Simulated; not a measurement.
All numbers below come from DFT PBE, scalar-relativistic, plane waves, PAW. All cells share a 420 eV cutoff and Γ-centred k meshes spaced at most about 0.3 Å⁻¹ (about 0.25 or finer for metals, 2π included). No spin polarisation in the final relaxations.

Temperature and zero-point effects are left out.

Two forms of BiTe3O were relaxed alike.

A.

```xyz
5
Lattice="4.5065 0.0000 0.0000 0.0000 4.5065 0.0000 0.0000 0.0000 6.8920" Properties=species:S:1:pos:R:3 pbc="T T T"
Bi    2.2532    2.2532    3.3310
Te    0.0000    0.0000    2.2106
Te    2.2532    0.0000    5.7989
Te    0.0000    2.2532    5.7989
O     0.0000    0.0000    5.4663
```

B.

```xyz
5
Lattice="4.9776 0.0000 0.0000 0.0000 4.9776 0.0000 0.0000 0.0000 4.9776" Properties=species:S:1:pos:R:3 pbc="T T T"
Bi    0.0000    0.0000    0.0000
Te    0.0000    2.4888    2.4888
Te    2.4888    0.0000    2.4888
Te    2.4888    2.4888    0.0000
O     2.4888    2.4888    2.4888
```

**Question.** Which form is favoured at zero pressure, and by what margin per atom?

**Answer.** A is lower, by 115 meV/atom. A has space group P4mm (No. 99), 28.0 Å³/atom and no gap on its mesh; B has the antiperovskite type, space group Pm-3m (No. 221), 24.7 Å³/atom and no gap. Counting O or Te atoms around Bi (for each partner element, those within 1.25 times its shortest distance or 1.15 times the sum of covalent radii, where it is the nearest in units of that sum or under 1.3; the shortest distance is added where it is long for a bond), A has Bi 8 and B has Bi 12 from 3.5 Å. In A, Bi has 8 Te at 3.34–3.38 Å and 4 O at 3.84 Å; Te on a site of symmetry 4mm is surrounded by 1 O at 3.26 Å, 4 Bi at 3.38 Å and 1 O at 3.64 Å; O is surrounded by 4 Te at 2.28 Å, 1 Te at 3.26 Å, 1 Te at 3.64 Å and 4 Bi at 3.84 Å; 1 more site not described. In B, Bi has 12 Te at 3.52 Å; around Te lie 2 O at 2.49 Å, 4 Bi at 3.52 Å and 8 Te at 3.52 Å; O is surrounded by 6 Te at 2.49 Å. Both come from invented guesses. A third cell relaxed alike, in P4/mmm, lies 6 meV/atom below the lower of the two.

No dispersion correction is applied, so the spacing and binding between layers, chains or molecules are poorly described (P4mm), and this can change margins and order among such cells. Spin–orbit coupling, which can matter for Bi and Te, is left out. In P4mm, Pm-3m an odd number of electrons in the primitive cell allows no gap without spin; a larger cell or a magnetic state could open one. A magnetic state wasn't ruled out in cells without spin, among them P4mm, Pm-3m. Cells relaxed within their symmetry can be saddle points.

Run times: 3 of the runs behind this (PBE cell relaxation; inputs of 5 atoms) took 42 s to 3.8 min of wall time each, on one thread of Arm Neoverse V2. Launch command: `dft run input.yaml --threads 1 --pin off --max-ram 2560MiB --backend cpu --events-out ev --progress --plain --runs-dir out`. The hosts were shared, so the times are rough. The program was a development build.
